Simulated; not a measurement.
MnCd, a cell with some sites substituted

```
Cd Mn
1.0
     3.27798   -0.05779   -0.00441
    -0.05779    3.08785   -0.04989
    -0.00441   -0.04989    3.22681
Cd Mn
1 1
Direct
  0.99292 0.10823 0.95019
  0.47398 0.48527 0.46970
```

The numbers come from plane-wave PAW DFT: PBE, no spin polarisation, 420 eV, 6×6×6 Γ-centred k points, fermi-dirac occupations (width 0.1 eV). Nothing was relaxed.

What does the stress say?

The pressure is 0.7 GPa (compression positive), so with the atoms held at these fractions the cell would first expand; the forces are large, so a full relaxation may end otherwise. The principal stresses -7.6, 3.8, 6.0 GPa differ, so its shape would change too.

Is it stable against the elements?

1.16 eV an atom against the elements' usual phases (free molecules for gases, crystals otherwise, with no correction for O₂ or N₂), so at this geometry it isn't bound against them. Relaxing would lower it.

Is there a gap?

It is a metal, with about 6 states/eV a cell as the mean within 0.25 eV of the Fermi level, mostly Mn d (94 %).

Which atom feels the largest force, and which way?

The largest is on Cd1 (and as large on other atoms): 2.16 eV/Å, components (-0.81, -1.98, 0.29). It makes 138° with the line to a nearest neighbour, Mn2 at 2.50 Å, pointing away from it.

Origin: a cell with some sites substituted, so it need not be a known compound. Caveats: no spin polarisation, so a magnetic state may lie lower; the k mesh is coarse if the cell is a metal; atoms or cell far from equilibrium.

The run behind this (2 atoms in its input) took 42 s of wall time on 2 threads (processor not recorded). The program was a development build.
